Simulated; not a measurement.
**Bi started on a Mg site in rocksalt MgO, 128 atoms, charge +2**

All numbers come from an electronic-structure code (PAW, plane waves, no spin–orbit coupling) at the single k point (¼, ¼, ¼) without its symmetry partners. The atoms were relaxed with PBEsol in a fixed cell; other functionals are single points on those atoms unless said otherwise. The valence top and gap of the host come from its small cell on a dense mesh, with the band extrema sought between the mesh points, lined up by the mean potential, PBEsol gap 4.62 eV, HSE06 gap 6.46 eV. The charge correction uses an assumed dielectric constant of 9.8.

Cell: a = 11.920 Å, b = 11.920 Å, c = 11.920 Å, α = 60.00°, β = 60.00°, γ = 60.00°.

Nearest atoms after relaxation, from the placed atom (for vacancies from the middle of the vacant sites): O at 2.19 Å, O at 2.19 Å, O at 2.19 Å, O at 2.19 Å, O at 2.19 Å, O at 2.19 Å, Mg at 3.09 Å, Mg at 3.09 Å.

Chemical potentials μ are those of reference phases of the elements at zero temperature by the same functional (the usual solids, diamond for C, grey Sn, and the molecules H2, N2, O2, F2, Cl2, Br2 and S8).

```tsv
functional	E(defect) − E(host) − Σ nμ + q·E_VBM (eV)	monopole (eV)	alignment (eV)	formation energy at E_F = VBM (eV)	moment (μB)	wall time, shared host
PBEsol	2.36	0.80	0.41	3.57	1.0	11 s on NVIDIA GB300 (relaxation)
```

Problem. Estimate the formation energy and moment that HSE06 gives on these atoms.

Solution. 2.21 eV at E_F = VBM (0.98 eV before the monopole term 0.80 eV and the alignment 0.43 eV), moment 1.0 μB.

HSE06 one-electron levels near the gap (the ten most localised at most), from the host's valence top, not corrected for the charge's images:

```
level (eV)  spin  filling  atoms sharing it  element of the atom with most weight
     -0.22    up     1.00              49.3                                spread
     -0.22  down     1.00              51.2                                spread
     -0.19    up     1.00              57.5                                spread
     -0.19    up     1.00              57.5                                spread
     -0.19  down     1.00              59.0                                spread
     -0.19  down     1.00              59.0                                spread
      0.01    up     1.00              59.5                                spread
      0.01    up     1.00              59.5                                spread
      1.38    up     1.00               8.1                                    Bi
      2.77  down     0.00               8.0                                    Bi
```

All elements are taken at their own reference at once; growth conditions shift these energies, within the limits that competing phases set.

One k point and a cell of this size can leave errors of several tenths of an eV in such numbers.
